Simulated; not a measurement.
All numbers below come from DFT PBE, scalar-relativistic, plane waves, PAW. All cells share a 420 eV cutoff and Γ-centred k meshes spaced at most about 0.3 Å⁻¹ (about 0.25 or finer for metals, 2π included). No spin polarisation.

These are static total energies at zero pressure.

Problem. Order these relaxed structures of RbZr₂Si₃ by energy, lowest first, with the energy over the lowest of them.
A. Space group Amm2 (No. 38), orthorhombic, a = 3.711 Å, b = 4.164 Å, c = 19.248 Å. Rb is surrounded by 4 Si at 3.56 Å, 2 Rb at 3.71 Å, 2 Si at 3.98 Å, 4 Zr at 4.03–4.23 Å, 2 Rb at 4.16 Å and 2 Si at 4.51 Å; Zr on its first site is surrounded by 4 Si at 2.79 Å, 2 Si at 3.00 Å, 2 Zr at 3.01 Å, 2 Zr at 3.71 Å and 2 Rb at 4.03 Å; Zr on its second site has 2 Si at 2.61 Å, 4 Si at 2.80 Å, 2 Zr at 3.01 Å, 2 Si at 3.11 Å, 2 Zr at 3.71 Å, 2 Zr at 4.16 Å and 2 Rb at 4.23 Å; around Si on its first site lie 2 Si at 2.58 Å, 2 Zr at 2.61 Å and 4 Rb at 3.56 Å; 2 more sites not described.
B. Space group Pmm2 (No. 25), orthorhombic, a = 3.617 Å, b = 3.866 Å, c = 10.565 Å. Rb is surrounded by 3 Si at 3.44–3.51 Å, 2 Rb at 3.62 Å, 2 Rb at 3.87 Å and 4 Zr at 4.32 Å; around Zr on its first site lie 8 Si at 2.85–2.93 Å, 2 Si at 3.47 Å and 2 Zr at 3.48 Å; Zr on its second site has 6 Si at 2.65–2.71 Å, 4 Zr at 3.48–3.62 Å, 2 Zr at 3.87 Å and 4 Rb at 4.32 Å; Si on its first site is surrounded by 1 Si at 2.32 Å, 2 Si at 2.56 Å and 6 Zr at 2.71–2.85 Å; 2 more sites not described.
C. Space group Cm (No. 8), monoclinic, a = 9.517 Å, b = 3.752 Å, c = 9.572 Å, β = 113.6°. Rb is surrounded by 6 Si at 3.64–3.84 Å, 2 Rb at 3.75 Å and 5 Zr at 4.25–4.35 Å; Zr on its first site is surrounded by 5 Si at 2.72–2.79 Å, 1 Si at 2.96 Å, 3 Zr at 3.28–3.29 Å, 2 Zr at 3.75 Å and 3 Rb at 4.25–4.35 Å; Zr on its second site has 7 Si at 2.72–2.90 Å, 1 Si at 3.10 Å, 3 Zr at 3.28–3.29 Å, 2 Zr at 3.75 Å and 2 Rb at 4.25 Å; Si on its first site has 2 Si at 2.38 Å, 4 Zr at 2.90–3.10 Å, 3 Rb at 3.64–3.84 Å and 2 Si at 3.75 Å; 2 more sites not described.
D. Space group P6/mmm (No. 191), hexagonal, a = 6.318 Å, c = 4.024 Å. Rb is surrounded by 6 Zr at 3.65 Å, 12 Si at 3.75 Å and 2 Rb at 4.02 Å; Zr is surrounded by 6 Si at 2.72 Å, 3 Zr at 3.65 Å and 3 Rb at 3.65 Å; Si has 4 Zr at 2.72 Å, 4 Si at 3.16 Å and 4 Rb at 3.75 Å.
E. Space group P4mm (No. 99), tetragonal, a = 3.774 Å, c = 10.755 Å. Rb is surrounded by 5 Si at 3.48–3.53 Å and 4 Rb at 3.77 Å; Zr on its first site has 5 Si at 2.54–2.67 Å; Zr on its second site has 4 Si at 2.67 Å and 1 Si at 2.89 Å; around Si on its first site lie 1 Si at 2.24 Å and 5 Zr at 2.54–2.67 Å; 2 more sites not described.

Solution. C (0 meV/atom), B (18 meV/atom), D (36 meV/atom), A (78 meV/atom), E (106 meV/atom). Counting Si atoms around Rb and Zr (those within 1.25 times the shortest such distance or 1.15 times the sum of covalent radii; a plus sign parts nearer from farther groups; a slash parts the counts of unlike sites): C has Rb 6, Zr 6/8; B has Rb 3, Zr 6/8+2; D has Rb 12, Zr 6; A has Rb 4+2, Zr 6/6+2; E has Rb 5, Zr 5. C holds Si–Si chains (shortest 2.38 Å); B holds Si–Si pairs (shortest 2.32 Å); E holds Si–Si pairs (shortest 2.24 Å) (bonds between like non-metal atoms; other contacts aren't counted). All come from invented guesses.

For metals, differences of a few meV/atom aren't resolved. Cells relaxed within their symmetry can be saddle points. Some types were kept out of the candidates beforehand, so the set may lack a known form.
